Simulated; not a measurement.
Theory: DFT PBE, scalar-relativistic, plane waves, PAW. All cells share a 420 eV cutoff and Γ-centred k meshes spaced at most about 0.3 Å⁻¹ (about 0.25 or finer for metals, 2π included). No spin polarisation.

These are static total energies at zero pressure.

Compare these two cells of CaAlBrCl3, each relaxed at this level.

A.

Space group Cm (No. 8). a = 12.446 Å, b = 4.622 Å, c = 6.445 Å, α = 90.00°, β = 101.64°, γ = 90.00°
```csv
atom,site,symmetry,x,y,z
Ca,2a,m,0.0348,0.0000,0.8806
Al,2a,m,0.3569,0.0000,0.3568
Br,2a,m,0.1350,0.5000,0.7499
Cl,2a,m,0.4097,0.0000,0.0301
Cl,2a,m,0.1718,0.0000,0.2683
Cl,2a,m,0.3918,0.5000,0.4642
```

B.

Space group P1 (No. 1). a = 6.500 Å, b = 7.060 Å, c = 8.996 Å, α = 73.59°, β = 71.44°, γ = 85.18°
```csv
atom,site,symmetry,x,y,z
Ca,1a,1,0.1400,0.1607,0.9369
Ca,1a,1,0.6189,0.0844,0.5000
Al,1a,1,0.4256,0.6997,0.2046
Al,1a,1,0.0325,0.6127,0.7468
Br,1a,1,0.9830,0.2574,0.2372
Br,1a,1,0.5933,0.1999,0.7856
Cl,1a,1,0.5399,0.9589,0.2408
Cl,1a,1,0.1857,0.9445,0.7013
Cl,1a,1,0.1282,0.7753,0.1417
Cl,1a,1,0.8290,0.7358,0.5735
Cl,1a,1,0.3711,0.4600,0.4264
Cl,1a,1,0.6529,0.6105,0.0052
```

Question: Which form is favoured at zero pressure, and by what margin per atom?

Answer: B is lower, by 80 meV/atom. A has space group Cm (No. 8), 30.3 Å³/atom and no gap on its mesh; B has space group P1 (No. 1), 31.3 Å³/atom and a gap of 3.06 eV. Counting Br or Cl atoms around Al and Ca (for each partner element, those within 1.25 times its shortest distance or 1.15 times the sum of covalent radii, where it is the nearest in units of that sum or under 1.3; a slash parts the counts of unlike sites), A has Ca 6, Al 4 and B has Ca 4/6, Al 3/4. The lower one is the more open, so pressure narrows the difference. In A, around Ca lie 1 Cl at 2.73 Å, 2 Br at 2.83 Å and 3 Cl at 2.91–3.05 Å; around Al lie 4 Cl at 2.26–2.43 Å; Br has 2 Ca at 2.83 Å; Cl on its first site has 1 Al at 2.33 Å and 2 Ca at 3.05 Å; 2 more sites not described. In B, around Ca on its first site lie 2 Cl at 2.81–2.87 Å, 2 Br at 2.82–2.83 Å and 1 Al at 3.30 Å; around Al on its first site lie 4 Cl at 2.14–2.17 Å; Br on its first site is surrounded by 2 Ca at 2.82 Å; around Cl on its first site lie 1 Al at 2.17 Å and 1 Ca at 2.91 Å; 8 more sites not described. Origin: A, invented; B, invented, then shaken at random and relaxed again.

Kohn–Sham gaps at this level usually fall short of measured ones. In Cm an odd number of electrons in the primitive cell allows no gap without spin; a larger cell or a magnetic state could open one. A magnetic state wasn't ruled out in cells without spin, among them Cm. Cells relaxed within their symmetry can be saddle points.
